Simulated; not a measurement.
The cell of WCl is invented: species swapped into a database cell of TePt (R-3m, No. 166), with W on the Te sites and Cl on the Pt sites. Lengths were set from tabulated atomic sizes, so they are only a guess.

```
CELL_PARAMETERS angstrom
1.91954 1.10824 6.45252
-1.91954 1.10824 6.45252
0.00000 -2.21649 6.45252
ATOMIC_POSITIONS crystal
W 0.59800 0.59800 0.59800
W 0.40200 0.40200 0.40200
Cl 0.87033 0.87033 0.87033
Cl 0.12967 0.12967 0.12967
```

Method: DFT PBE, scalar-relativistic, plane waves, PAW. Cutoff 420 eV, Gaussian smearing, Γ-centred meshes. Cell and atoms relax first on a coarse mesh, the cell is then made exact in the group found at 0.06 to 0.08 Å, and last on a converged mesh; the steps can't lower the symmetry of their start. No spin polarisation.

A guess keeps its type if space group and coordination stay and the shape of the cell changes little (axis ratios within about 15 %, angles within 6°); the volume may change.

Problem. Does it keep its structure type, or change into something else?

Solution. It doesn't keep its type. The symmetry stays R-3m (No. 166). The volume per atom grows by 8.1 %, from 20.6 to 22.3 Å³. The shortest distance goes from 2.51 Å (W–Cl) to 2.53 Å (W–W). The ratio c/a of the conventional cell changes by a factor of 1.74. Counting neighbours within 15 % of an atom's shortest distance, the start has Cl 6, W 3 and the end Cl 3, W 6. In detail, at the end around W lie 3 W at 2.53 Å, 3 Cl at 2.70 Å and 6 W at 3.28 Å; Cl has 3 W at 2.70 Å and 6 Cl at 3.28 Å.

```cif
data_structure
_symmetry_space_group_name_H-M 'R-3m:H'
_symmetry_Int_Tables_number 166
_cell_length_a 3.2756
_cell_length_b 3.2756
_cell_length_c 28.7357
_cell_angle_alpha 90.000
_cell_angle_beta 90.000
_cell_angle_gamma 120.000
_cell_volume 267.01
loop_
_atom_site_label
_atom_site_type_symbol
_atom_site_symmetry_multiplicity
_atom_site_Wyckoff_symbol
_atom_site_fract_x
_atom_site_fract_y
_atom_site_fract_z
_atom_site_occupancy
W1 W 6 c 0.66667 0.33333 0.97078 1
Cl1 Cl 6 c 0.00000 0.00000 0.90356 1
```

The zero of energy is the elements' standard structures at the same level (Cl₂ as a molecule); no fitted shifts are applied.

Problem. At what energy does it end?

Solution. −0.10 eV/atom.

The last run used a 12×12×12 mesh for its 4-atom cell and Gaussian smearing of 0.10 eV. Weakly bound directions are ill-defined at this level, which has no dispersion term. Spin–orbit coupling, which can matter for W, is left out. Symmetry constrained the relaxation, so the result can be a saddle point. Another cell of the same search, in P-1, lies 175 meV/atom lower, so this cell isn't the stable form at this level.

Wall times with 4 atoms in the input, where recorded: PBE single point, 8.9 s on one thread; PBE cell relaxation (4 runs), 57 s to 3.3 min each on 1 to 4 threads. They ran on Arm Neoverse V2. Launch command of the longest: `dft run input.yaml --threads 1 --pin off --max-ram 2560MiB --backend cpu --events-out ev --progress --plain --runs-dir out`. This isn't a like-for-like benchmark. The hosts were shared with other jobs. The program was a development build.
